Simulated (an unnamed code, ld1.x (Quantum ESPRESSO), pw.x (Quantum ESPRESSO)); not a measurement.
Equation-of-state test of one TM potential (Sn)

ld1.x (Quantum ESPRESSO) 7.5 input, shortened:

```
&input
   title='Sn', zed=50., rel=1, dft='PBESOL', iswitch=3,
   config='[Kr] 4d10 5s2 5p2 5d-2'
 /
 &inputp
   pseudotype=2, tm=.true., lloc=-1, rcloc=1.80,
   nlcc=.true., new_core_ps=.true., rcore=2.00
 /
3
5S  1  0   2.00   0.00  2.00  2.00  0.0
5P  2  1   2.00   0.00  2.65  2.65  0.0
5D  3  2  -2.00   0.30  2.25  2.25  0.0
 &test
   configts(1)='5s2 5p2'
 /
```

Crystal test: bcc Sn in pw.x 7.5, no spin, 12³ k-points, Fermi–Dirac smearing 0.01 Ry, cutoffs 50/200 Ry. The lattice is a test structure that the element need not adopt, and mesh and smearing are coarse.

pw.x input:

```
&control
  calculation='scf', prefix='x', pseudo_dir='./', outdir='./tmp', tstress=.true., disk_io='low'
/
&system
  ibrav=0, nat=1, ntyp=1, ecutwfc=50, ecutrho=200, nbnd=9,
  occupations='smearing', smearing='fd', degauss=0.01
/
&electrons
  conv_thr=1e-09, mixing_beta=0.4, electron_maxstep=70
/
ATOMIC_SPECIES
Sn 1.0 Sn.UPF
CELL_PARAMETERS angstrom
  -1.87157597 1.87157597 1.87157597
  1.87157597 -1.87157597 1.87157597
  1.87157597 1.87157597 -1.87157597
ATOMIC_POSITIONS crystal
Sn 0.0000 0.0000 0.0000
K_POINTS automatic
12 12 12 0 0 0
```

```bash
pw.x < Sn.scf.in > Sn.scf.out
```

Problem. How does the run end?

Solution. It converges; the pressure is -2.08 GPa against -0.25 GPa from all-electron LAPW. This is a poor potential for the solid. Note: ghost state, extra bound levels that the all-electron valence spectrum of the same l lacks: s at -22.7 eV. A true bound ghost makes a file unfit for plane-wave use. Atomic configuration tests: 1 of 7 tests not solved or not reliable. The logarithmic derivative shows an extra or strongly shifted pseudo pole above the reference energy (d near 1.65 Ry). The log shows:

```
     kinetic-energy cutoff     =      50.0000  Ry
     charge density cutoff     =     200.0000  Ry
     scf convergence threshold =      1.0E-09
     Exchange-correlation= PBESOL
     number of k points=    72  Fermi-Dirac smearing, width (Ry)=  0.0100
     iteration #  1     ecut=    50.00 Ry     beta= 0.40
     total energy              =     -17.15610084 Ry
     estimated scf accuracy    <       4.55973755 Ry
     iteration #  2     ecut=    50.00 Ry     beta= 0.40
     total energy              =     -17.69398544 Ry
     estimated scf accuracy    <       0.83661580 Ry
     iteration #  3     ecut=    50.00 Ry     beta= 0.40
     total energy              =     -17.37470608 Ry
     estimated scf accuracy    <       0.57667554 Ry
     iteration #  4     ecut=    50.00 Ry     beta= 0.40
     total energy              =     -18.09438497 Ry
     estimated scf accuracy    <       1.90986989 Ry
     [... 27 iterations left out ...]
     iteration # 32     ecut=    50.00 Ry     beta= 0.40
     total energy              =     -17.81894323 Ry
     estimated scf accuracy    <       0.00000029 Ry
     iteration # 33     ecut=    50.00 Ry     beta= 0.40
     total energy              =     -17.81894322 Ry
     estimated scf accuracy    <       0.00000013 Ry
     iteration # 34     ecut=    50.00 Ry     beta= 0.40
     total energy              =     -17.81894322 Ry
     estimated scf accuracy    <       0.00000002 Ry
     iteration # 35     ecut=    50.00 Ry     beta= 0.40
     the Fermi energy is     5.5887 ev
!    total energy              =     -17.81894322 Ry
     estimated scf accuracy    <          2.8E-10 Ry
     smearing contrib. (-TS)   =      -0.01054546 Ry
     The total energy is F=E-TS. E is the sum of the following terms:
     one-electron contribution =       3.59662052 Ry
     hartree contribution      =       0.52800325 Ry
     xc contribution           =     -13.70124487 Ry
     ewald contribution        =      -8.23177666 Ry
     convergence has been achieved in  35 iterations
          total   stress  (Ry/bohr**3)                   (kbar)     P=      -20.85
```

Run time: one of the runs behind this needed 1.4 s of wall time on one thread of Arm Neoverse V1. The machine was shared with other jobs, which can slow a run.
